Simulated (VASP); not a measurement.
Runs of VASP 6.6.1 on CaBeBC. It takes space group P3m1 (No. 156, trigonal). Conventional cell: a = 3.309 Å, b = 3.309 Å, c = 5.130 Å, α = 90.00°, β = 90.00°, γ = 120.00°. Around Ca (site symmetry 3m) lie 3 C at 2.59 Å and 3 B at 2.73 Å. Be (site symmetry 3m) has 3 C at 1.99 Å and 3 B at 2.10 Å as nearest neighbours. B (site symmetry 3m) is surrounded by 1 C at 1.43 Å. Around C (site symmetry 3m) lie 1 B at 1.43 Å. The cell was built by a generator and needn't be a form met in nature.

```tsv
level	potentials or basis	cutoff (eV)	gap on the mesh (eV)	pressure (GPa)	relaxed volume (Å³/atom)	largest force (eV/Å)
PBE+TS	VASP PAW PBE potentials, release 64 (Ca_sv, Be, B, C)	600	none	0.0	11.37	0.01
PBE+D3(BJ)	VASP PAW PBE potentials, release 64 (Ca_sv, Be, B, C)	600	none	0.0	(b)	0.01
vdW-DF-cx	VASP PAW PBE potentials, release 64 (Ca_sv, Be, B, C)	600	none	0.0	12.04	-
PBE+D2	VASP PAW PBE potentials, release 64 (Ca_sv, Be, B, C)	600	none	0.0	(a)	0.01
rev-vdW-DF2	VASP PAW PBE potentials, release 64 (Ca_sv, Be, B, C)	600	none	0.0	12.03	-
optB88-vdW	VASP PAW PBE potentials, release 64 (Ca_sv, Be, B, C)	600	none	0.0	12.11	-
PBE	VASP PAW PBE potentials, release 64 (Ca_sv, Be, B, C)	600	none	0.0	12.19	-
AM05	VASP PAW PBE potentials, release 64 (Ca_sv, Be, B, C)	600	none	0.0	11.90	-
PBE	VASP PAW PBE potentials, release 64 (Ca_sv, Be, B_h, C_h)	900	none	0.0	12.19	-
PBE+rVV10	VASP PAW PBE potentials, release 64 (Ca_sv, Be, B, C)	600	none	0.0	12.09	0.01
PBE	VASP PAW PBE potentials, release 64 (Ca_sv_GW, Be_sv_GW, B_GW, C_GW)	900	none	0.0	12.14	0.01
```

Alike in all rows: task relaxation of cell and atoms; no spin polarisation; cell relaxed; k mesh 7 × 7 × 4; smearing fermi-dirac 0.05 eV.

Task: Estimate the missing entries.

Result: (a) 11.77; (b) 11.75.

Caveats: pairwise dispersion overbinds metals, which lowers pressure and volume (some runs); the PAW data sets were made with another functional, which shifts forces and pressure a little (some runs); atom-pairwise D2, TS and ULG terms overbind metals (some runs); the cutoff is under 1.25 times the usual one of these potentials, so pressure, stress and relaxed cells hold a basis-set (Pulay) error (some runs).

A k mesh can miss the band edges.

A gap of «none» marks a metal or a gap under the smearing width.

Not every run made on this cell is shown here.

Cost: 11 timed runs behind this (inputs of 4 atoms) needed 2.5 to 11 min of wall time each (median 4.1 min), on one MPI rank of AMD EPYC 9R45 (Zen 5) or Intel Xeon Platinum 8488C (Sapphire Rapids). Among them: PBE+D2 cell relaxation, 2.6 min; PBE+D3(BJ) cell relaxation, 2.9 min; AM05 cell relaxation, 4.1 min; optB88-vdW cell relaxation, 8.6 min; rev-vdW-DF2 cell relaxation, 10 min; vdW-DF-cx cell relaxation, 11 min. Launch command: `mpirun -np 1 vasp_std > vasp.out`. Each time covers all that its run computed. The hosts were shared with other jobs, which can slow a run.
